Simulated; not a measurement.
Structure: an ordered 8-atom cell of Al4As3N on the zincblende lattice (Amm2), at its r2SCAN minimum. It is orthorhombic, Amm2 (No. 38); a = 3.790 Å, b = 7.603 Å, c = 10.647 Å in the conventional setting, 19.18 Å³ an atom. N has 4 Al at 1.97–2.19 Å; As has 4 Al at 2.35–2.49 Å; As has 4 Al at 2.35–2.44 Å; Al has 2 N at 2.19 Å and 2 As at 2.49 Å; Al has 1 N at 1.97 Å and 3 As at 2.42–2.44 Å; Al has 4 As at 2.35 Å.

```cif
data_structure
_symmetry_space_group_name_H-M 'Amm2'
_symmetry_Int_Tables_number 38
_cell_length_a 3.7900
_cell_length_b 7.6030
_cell_length_c 10.6473
_cell_angle_alpha 90.000
_cell_angle_beta 90.000
_cell_angle_gamma 90.000
_cell_volume 306.80
loop_
_atom_site_label
_atom_site_type_symbol
_atom_site_symmetry_multiplicity
_atom_site_Wyckoff_symbol
_atom_site_fract_x
_atom_site_fract_y
_atom_site_fract_z
_atom_site_occupancy
N1 N 2 a 0.00000 0.50000 0.50370 1
As1 As 4 e 0.50000 0.74669 0.24796 1
As2 As 2 a 0.00000 0.50000 0.00597 1
Al1 Al 2 b 0.50000 0.50000 0.40152 1
Al2 Al 4 d 0.00000 0.78664 0.10912 1
Al3 Al 2 b 0.50000 0.50000 0.87465 1
```

The questions ask for values computed with a PAW code on this geometry. Values at 0 K without nuclear motion; no magnetic order is allowed, and the phase may be a hypothetical one.

Given (6×4×4 mesh): PBE gives no gap: the lowest nominally empty band dips 0.17 eV below the top of the last filled one (its bottom at Γ–Z (0.20 of the way from Γ), the top at Γ), so the cell is a metal or semimetal at this level.

**Question.** Estimate the gap with PBE+SOC on 6×4×4.

**Answer.** PBE+SOC gives no gap: the lowest nominally empty band dips 0.11 eV below the top of the last filled one (its bottom at Γ–Z (0.20 of the way from Γ), the top at Γ), so the cell is a metal or semimetal at this level.

**Question.** What does r2SCAN give for the gap (6×4×4 mesh)?

**Answer.** r2SCAN gives no gap: the lowest nominally empty band dips 0.11 eV below the top of the last filled one (its bottom at Γ–Z (0.20 of the way from Γ), the top at Γ), so the cell is a metal or semimetal at this level.

**Question.** What do these levels agree on?

**Answer.** No level opens a gap, but no hybrid is among them, and semilocal functionals can close a real gap.

Only the levels marked +SOC include spin-orbit coupling.

Where an edge lies off the special points, it is a point of the mesh or the k point where a search put PBE's edge or least direct gap, reused for the other functionals, whose own edges may lie a little apart.

Time and hardware: 5 timed runs behind this (inputs of 8 atoms) needed 11 to 46 s of wall time each (median 32 s), on 4 threads of Arm Neoverse V2. Among them: PBE band structure, 11 s; r2SCAN single point, 12 s; PBE relaxation, 32 s; r2SCAN relaxation, 46 s. Launch command: `dft run input.yaml --threads 4 --pin off --max-ram 6451MiB --backend cpu --events-out ev --progress --plain --runs-dir out`. The times give a sense of scale, and aren't a controlled comparison. The hosts were shared, so the times are rough. The program was a development build.
